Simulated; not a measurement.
Method: DFT PBE, scalar-relativistic, plane waves, PAW. Settings: cutoff 420 eV, Γ-centred meshes spaced at most about 0.3 Å⁻¹, and about 0.25 Å⁻¹ or finer for metals (2π included), Gaussian smearing. No spin polarisation.

Each guess is relaxed in cell and atoms at zero pressure, on a coarse mesh first where it starts far from rest and then on a converged one. The steps can't lower the symmetry of the start, but it can rise. Energies are static (0 K, no zero-point motion).

Two unrelaxed guesses for HfSc₂O₃:

A.

```
Hf Sc O
1.0
     5.08325    0.00000    0.00000
    -2.54162    4.40222    0.00000
     0.00000    0.00000    3.82000
Hf Sc O
1 2 3
Direct
  0.00000 0.00000 0.00000
  0.66667 0.33333 0.00000
  0.33333 0.66667 0.00000
  0.50000 0.00000 0.50000
  0.50000 0.50000 0.50000
  0.00000 0.50000 0.50000
```

B.

```
Hf Sc O
1.0
     4.15837    0.00000    0.00000
    -2.07918    3.60125    0.00000
     0.00000    0.00000    5.49297
Hf Sc O
1 2 3
Direct
  0.00000 0.00000 0.50000
  0.33333 0.66667 0.00000
  0.66667 0.33333 0.00000
  0.33333 0.66667 0.50000
  0.66667 0.33333 0.50000
  0.00000 0.00000 0.00000
```

Task: Which guess leads to the lower structure, and by how much?

Result: A ends lower, by 0.38 eV/atom. A: P6/mmm at 14.2 Å³/atom → P6/mmm at 13.3 Å³/atom; B: P6/mmm at 13.7 Å³/atom → P6/mmm at 12.7 Å³/atom. Counting O atoms around Hf and Sc (those within 1.25 times the shortest such distance or 1.15 times the sum of covalent radii, 1.27 where that leaves under three; a plus sign parts nearer from farther groups; the shortest distance is added where it exceeds 1.18 times the sum of covalent radii), the end of A has Hf 12 from 3.2 Å, Sc 6 and the end of B has Hf 2+6, Sc 2+3. End of A. Conventional cell: a = 5.641 Å, c = 2.893 Å. Hf has 2 Hf at 2.89 Å, 12 O at 3.17 Å and 6 Sc at 3.26 Å; around Sc lie 6 O at 2.18 Å, 2 Sc at 2.89 Å, 3 Sc at 3.26 Å and 3 Hf at 3.26 Å; O is surrounded by 4 Sc at 2.18 Å, 6 O at 2.82–2.89 Å and 4 Hf at 3.17 Å. End of B. Conventional cell: a = 4.595 Å, c = 4.173 Å. Around Hf lie 2 O at 2.09 Å, 6 O at 2.65 Å and 12 Sc at 3.37 Å; Sc is surrounded by 2 O at 2.09 Å, 3 Sc at 2.65 Å, 3 O at 2.65 Å, 6 O at 3.37 Å and 6 Hf at 3.37 Å; O on a site of symmetry -6m2 is surrounded by 2 Sc at 2.09 Å, 3 O at 2.65 Å and 3 Hf at 2.65 Å; 1 more site not described.

Ends held by symmetry can be saddle points. Neither end is the lowest form computed: that has space group P6/mmm (No. 191) and lies 0.56 eV/atom below the better end. Spin–orbit coupling, which can matter for Hf, is left out. Some candidate types were left out of the draw beforehand, so a known form may be missing.
